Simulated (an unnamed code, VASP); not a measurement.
# Cross-check of GaAs between VASP and the unnamed code

Wanted: the spread between two codes on one cell, functional and k mesh. The cell is taken from a series of VASP runs on this material, whose earlier steps may have relaxed, scaled or displaced it; both programs get it as it stands.

Calculated with the unnamed code; plane waves, with VASP 6.6.1 beside it; zone-centre phonons at LDA.

### Step 1. The structure

It takes space group I-4m2 (No. 119, tetragonal). Conventional cell: a = 3.848 Å, b = 3.848 Å, c = 5.752 Å, α = 90.00°, β = 90.00°, γ = 90.00°. Nearest to As lie 4 Ga at 2.40 Å. Nearest to Ga lie 4 As at 2.40 Å. Farther neighbours are not listed.

### Step 2. The unnamed code: zone-centre phonons, LDA

The unnamed code runs on its default PAW (the set named soft_2) files.

Second derivatives magnify differences that forces hide, and they need a tight electronic threshold.

The input, input.yaml:

```yaml
crystal:
  lattice:
    - [3.848196176, 0.0, 0.0]
    - [0.0, 3.848196176, 0.0]
    - [0.0, 0.0, 5.7521088621]
  atoms:
    - { symbol: As, position: [0.5, 0.0, 0.75] }
    - { symbol: As, position: [0.0, 0.5, 0.25] }
    - { symbol: Ga, position: [0.0, 0.0, 0.0] }
    - { symbol: Ga, position: [0.5, 0.5, 0.5] }
hamiltonian:
  xc: lda
  pseudopotentials: { kind: paw }
kpoints:
  mp_grid: { grid: [10, 10, 8] }
scf:
  occupations: { method: fixed }
phonons:
  method: dfpt
  qpoints: [[0, 0, 0]]
  dielectric: true
  rigid_motions: translations
```

On the command line:

```bash
dft run input.yaml --threads 4 --pin off --max-ram 9216MiB --backend cpu --events-out ev --progress --plain --runs-dir out
```

Numbers of over 12 decimals in the logs are rounded to 6 here.

Output:

```text
Engine: dft, aarch64-unknown-linux-gnu
Pseudopotentials: kind: paw
Pseudopotential: As, paw, valence charge 15, recommended cutoff 420 eV (normal), As.paw
Pseudopotential: Ga, paw, valence charge 13, recommended cutoff 420 eV (normal), Ga.paw
Functional definition: SPW92
  exchange = slater_x
  correlation = pw_c
Crystal: 4 atoms, lattice volume = 85.181 Å³
Basis set: ecut = 420 eV, 1691 PW (Γ), exchange–correlation on 60×60×80 points (8 copies of the dense FFT grid, shifted against one another)
Bands: 34, of which v1, the nominal top of the filled ones, is band 28 counted from 1 (27 counted from 0)
Symmetry: 16 space group operations
k-points: 252 of 800 (irreducible under 2 space group operations, time reversal used)
Non-local potential: As, projectors of the file, l = 0: 2, l = 1: 2, l = 2: 3, l = 3: 1
Non-local potential: Ga, projectors of the file, l = 0: 2, l = 1: 2, l = 2: 3, l = 3: 1
PAW form: soft (Blöchl's): semilocal exchange-correlation on the pseudo side does not see the compensation charge
PAW frozen core: As, regenerated for the run's functional, and the local potential with it (the file was generated under x = pbe(κ = 0.804, μ = 0.219515), c = pbe(β = 0.066725))
PAW frozen core: Ga, regenerated for the run's functional, and the local potential with it (the file was generated under x = pbe(κ = 0.804, μ = 0.219515), c = pbe(β = 0.066725))
PAW one-centre angular grid: As, 590 points (default); XC on 64 Gauss nodes
PAW one-centre angular grid: Ga, 590 points (default); XC on 64 Gauss nodes
Initial density: superposition of atomic densities (neutral atoms: chi_scale 0, normalization atom), corrected by the library's trained network
Initial wavefunctions: pseudopotential atomic-orbital guess
Functional: x = slater, c = lda
SCF iter   1: F=—  HF=-16962.541498 eV  |F-HF|=—  |Δ(HF+E_count)|=         —  Δρ=5.25e-3  dr2=1.32e-2  ethr=1.77e-3  ⟨swp⟩=4.8  Hψ=29593  notcnv=0  defer=877
preconditioner: auto → Resta (q_TF=auto, 2.544 Å⁻¹)  ε∞=3.6  [insulator: Δε(μ)=0.563 eV  Ē_g=14.907 eV  n_scr=20 (ndim 8)  ℏωp=24.1 eV  f_vac=0.073  ε∞_Penn≈3.6]
SCF iter   2: F=—  HF=-16962.535897 eV  |F-HF|=—  |Δ(HF+E_count)|=   5.60e-3  Δρ=2.79e-3  dr2=3.47e-3  ethr=2.36e-5  ⟨swp⟩=3.0  Hψ=18100  notcnv=0  defer=1008
SCF iter   3: F=—  HF=-16962.535393 eV  |F-HF|=—  |Δ(HF+E_count)|=   5.04e-4  Δρ=5.87e-4  dr2=2.05e-4  ethr=6.19e-6  ⟨swp⟩=2.0  Hψ=9381  notcnv=0  defer=1008
SCF iter   4: F=—  HF=-16962.535397 eV  |F-HF|=—  |Δ(HF+E_count)|=   3.69e-6  Δρ=1.21e-4  dr2=1.41e-5  ethr=3.66e-7  ⟨swp⟩=2.3  Hψ=14845  notcnv=0  defer=428
SCF iter   5: F=—  HF=-16962.535398 eV  |F-HF|=—  |Δ(HF+E_count)|=   1.18e-6  Δρ=3.18e-5  dr2=9.98e-7  ethr=2.52e-8  ⟨swp⟩=2.0  Hψ=15197  notcnv=0  defer=427
SCF iter   6: F=—  HF=-16962.535397 eV  |F-HF|=—  |Δ(HF+E_count)|=   1.47e-6  Δρ=1.94e-5  dr2=2.62e-7  ethr=1.78e-9  ⟨swp⟩=2.0  Hψ=15197  notcnv=0  defer=427
SCF iter   7: F=—  HF=-16962.535397 eV  |F-HF|=—  |Δ(HF+E_count)|=   9.61e-8  Δρ=4.88e-6  dr2=1.27e-8  ethr=4.68e-10  ⟨swp⟩=2.0  Hψ=15042  notcnv=0  defer=427
SCF iter   8: F=—  HF=-16962.535397 eV  |F-HF|=—  |Δ(HF+E_count)|=   1.28e-8  Δρ=1.27e-6  dr2=8.83e-10  ethr=2.28e-11  ⟨swp⟩=2.0  Hψ=14668  notcnv=0  defer=427
SCF iter   9: F=-16962.535397 eV  HF=-16962.535397 eV  |F-HF|=2.91e-11  |Δ(HF+E_count)|=  1.78e-10  Δρ=1.94e-7  dr2=3.35e-11  ethr=1.00e-12  ⟨swp⟩=11.4  Hψ=53038  notcnv=0
SCF 1 converged in 9 iterations: F = -16962.535397 eV  dr2 = 3.35e-11
  greatest PAW one-centre occupation: 0.999 electrons in one spin orbital (limit 2), on the As atom at site 1 (counted from 0), in its partial waves of l = 2
DFPT response loops at Γ: preconditioner auto → Resta (q_TF=auto, 2.544 Å⁻¹)  ε∞=10.1 (no band partly filled); β = 1.00, the filter's whole step (`scf.mixing.beta` (0.50) is not read by the response loops at its default; to damp them type it under 1.00, their step now; it binds the ground state too); Broyden in place of MSR1
── the response to a field inside a basis, on 16×16×12 k-points: an SCF that follows is theirs, and a resumed run solves both again ──
Bands: 29, of which v1, the nominal top of the filled ones, is band 28 counted from 1 (27 counted from 0)
k-points: 216
Initial density: handed on by an earlier stage of this run
Initial wavefunctions: pseudopotential atomic-orbital guess (no wavefunctions were taken with the density)
Eigensolver: Dense (216 Hₖ)
SCF iter   1: F=—  HF=-16962.519929 eV  |F-HF|=—  |Δ(HF+E_count)|=         —  Δρ=1.49e-4  dr2=1.00e-5  ethr=1.00e-1
preconditioner: auto → Resta (q_TF=auto, 2.544 Å⁻¹)  ε∞=4.5  [insulator: Δε(μ)=0.658 eV  Ē_g=12.933 eV  n_scr=20 (ndim 8)  ℏωp=24.1 eV  f_vac=0.054  ε∞_Penn≈4.5]
SCF iter   2: F=—  HF=-16962.519926 eV  |F-HF|=—  |Δ(HF+E_count)|=   3.13e-6  Δρ=1.12e-4  dr2=5.73e-6  ethr=1.79e-8
SCF iter   3: F=—  HF=-16962.519925 eV  |F-HF|=—  |Δ(HF+E_count)|=   9.05e-7  Δρ=1.95e-5  dr2=2.15e-7  ethr=1.02e-8
SCF iter   4: F=-16962.519924 eV  HF=-16962.519924 eV  |F-HF|=1.33e-8  |Δ(HF+E_count)|=   4.44e-7  Δρ=6.48e-6  dr2=3.27e-8  ethr=3.84e-10
SCF 1 converged in 4 iterations: F = -16962.519924 eV  dr2 = 3.27e-8
DFPT response loops at Γ: preconditioner auto → Resta (q_TF=auto, 2.544 Å⁻¹)  ε∞=9.5 (no band partly filled); β = 1.00, the filter's whole step (`scf.mixing.beta` (0.50) is not read by the response loops at its default; to damp them type it under 1.00, their step now; it binds the ground state too); Broyden in place of MSR1
WARN: field response: ε∞ stands inside a basis, on 16×16×12 points; the force constants stand on the 10×10×8 k-mesh, whose period is 7.77 times the interband length at k = (0.0000, 0.0000, 0.0000), direct gap 0.588 eV, under 14: take them and everything formed from them as unconverged, and compare with a denser kpoints.mp_grid
SCF converged after 9 iterations
Free energy (F): -16962.535397 eV
Harris-Foulkes:  -16962.535397 eV  (|F-HF|=2.91e-11)
Internal energy: -16962.535397 eV  (E = F + TS)
E sigma→0 (E₀):  -16962.535397 eV
Fermi energy:    8.815358 eV
--- Per-component energies (eV) ---
  E_band       = -608.264399
  E_kinetic    = 443.721471
  E_local      = -7675.675876  (includes V_loc(G=0)·N_el)
  E_nonlocal   = -477.195188
  E_hartree    = 3876.873503
  E_xc         = -297.665337
  E_vxc        = -279.124567  (∫ρ·V_xc dr)
  E_paw        = -7332.983337  (= ΣΔE_a)
  E_vpaw       = -373.736851  (= ΣTr[D̂ρ^β])
  E_aug_tail   = -0.000263  (compensation charges beyond the density's cutoff)
  E_ewald      = -5507.217791
  E_core_change = 7.607420  (= ΣΔE_core)
  E_smearing   = -0.000000  (= −TS)
  E_closure    = 0.000000  (closes the sum)
  Σ components = -16962.535397   (vs F -16962.535397, Δ=0.00e0)
--- Band table (eV; the first three rows and the last of 252) ---
  k-point 0: bands = [... 24 lower, 6.0704, 8.4516, 8.8154, 8.8154, 9.4031, 10.1966, 10.5867, 12.3679, ... 2 higher]
  k-point 1: bands = [... 24 lower, 6.1354, 7.6412, 8.6042, 8.6042, 10.1985, 10.2092, 10.7242, 12.3043, ... 2 higher]
  k-point 2: bands = [... 24 lower, 6.3282, 6.5049, 8.1221, 8.1221, 10.3013, 11.0724, 11.2220, 11.8439, ... 2 higher]
  k-point 251: bands = [... 24 lower, 4.8594, 4.8594, 5.0639, 5.0639, 13.0235, 13.0235, 13.0558, 13.0558, ... 2 higher]
--- Phonons (Γ-DFPT): 4 representative perturbations + reference, on 252 of 800 k-points (Σ response iterations 14) ---
  k mesh reduced under 2 symmetry operations, with k and −k counted as one. Each operation leaves every solved perturbation unchanged. A smaller set is not considered because the run solves the response to a homogeneous field
  ASR residual: 1.154e-4 → 0.000e0 eV/Å²; symmetrization residual: 2.118e-5 eV/Å²
  ASR residual per site (eV/Å²): 1.15e-4 1.15e-4 9.20e-6 9.20e-6
  Γ frequencies (cm⁻¹): 0.00 0.00 0.00 71.65 71.65 231.77 246.73 261.24 261.24 277.11 277.11 280.50
  ε∞ (high-frequency dielectric tensor):
       13.378901     0.000000     0.000000
        0.000000    13.378901    -0.000000
        0.000000    -0.000000    13.536403
  ε⁰ (static dielectric tensor: ions relaxed, cell fixed):
       14.920963     0.000000     0.000000
        0.000000    14.920963    -0.000000
        0.000000    -0.000000    15.494638
  ε⁰ − ε∞ (ionic part):
        1.542062    -0.000000    -0.000000
       -0.000000     1.542062    -0.000000
       -0.000000    -0.000000     1.958234
  softest optical mode at Γ: 71.65 cm⁻¹; the repairs (sum rule, projections) moved no ω² at Γ by more than (1.19 cm⁻¹)²
  Born effective charges Z* (e; rows j = field, columns β = displacement):
    site 0:
        -1.92394   -0.00000   -0.00000
         0.00000   -1.92394    0.00000
        -0.00000    0.00000   -2.19460
    site 1:
        -1.92394   -0.00000   -0.00000
         0.00000   -1.92394    0.00000
        -0.00000    0.00000   -2.19460
    site 2:
         1.92394    0.00000    0.00000
        -0.00000    1.92394   -0.00000
         0.00000   -0.00000    2.19460
    site 3:
         1.92394    0.00000    0.00000
        -0.00000    1.92394   -0.00000
         0.00000   -0.00000    2.19460
  Z* charge neutrality: 2.478e-3 e pre-enforcement
  solved inside a basis spanned on kpoints, on 16×16×12 k-points transformed towards the longest dipole: ε∞ is read to err by 4.6e-2, Z* by 1.7e-2 e (field_mesh: kpoints solves on kpoints); Z* is corrected for what the basis lacks
  optical modes at Γ without the LO–TO term, one row a degenerate level:
      ω (cm⁻¹)  modes    IR ((D/Å)²/amu)
         71.65      2             0.0000
        231.77      1             0.0000
        246.73      1             0.0000
[...]
optical modes at Γ + LO–TO along q̂ = [1.0000, 0.0000, 0.0000]:
      ω (cm⁻¹)  modes    IR ((D/Å)²/amu)
[...]
optical modes at Γ + LO–TO along q̂ = [0.0000, 1.0000, 0.0000]:
      ω (cm⁻¹)  modes    IR ((D/Å)²/amu)
[...]
280.50      1             6.1535
        292.65      1             4.7293
  optical modes at Γ + LO–TO along q̂ = [0.0000, 0.0000, 1.0000]:
      ω (cm⁻¹)  modes    IR ((D/Å)²/amu)
         71.65      2             0.0000
        231.77      1             0.0000
        246.73      1             0.0000
        261.24      2             0.0000
        277.11      2             9.4586
        300.11      1             6.1535
--- Phonons (arbitrary-q DFPT): 1 explicit q-point ---
  q = [0, 0, 0] (of the zone-centre solve; hermiticity 2.75e-6, symmetrization 1.48e-6): -0.00 0.00 0.00 71.65 71.65 231.77 246.73 261.24 261.24 277.11 277.11 280.50
  sum rule: each row above includes the acoustic sum rule's correction from the zone centre's row sums; it moved no ω² by more than (0.65 cm⁻¹)²
```

Elapsed: 7.1 min, on 4 threads of Arm Neoverse N1, shared host; peak memory 3 GiB.

In the SCF lines HF is the Harris–Foulkes energy and dr2 the Hartree energy of the density residual, in eV; the loop may stop once dr2 is under the threshold and the program's other checks hold. Hψ counts applications of the Hamiltonian.

(Part 1 of 3 ends here.)

[Lines on the potential files, build, host, timing and source positions are cut from VASP's logs without a mark.]

[Logs are printed without paths, hosts, clocks, repeated set-up lines and the standing remarks that a program may print on its own settings, such as how far it seeks lower states.]

[Hosts, paths, dates, database ids (printed as entryN), source tags and the programs' standing remarks are cut or masked in the printed files.]
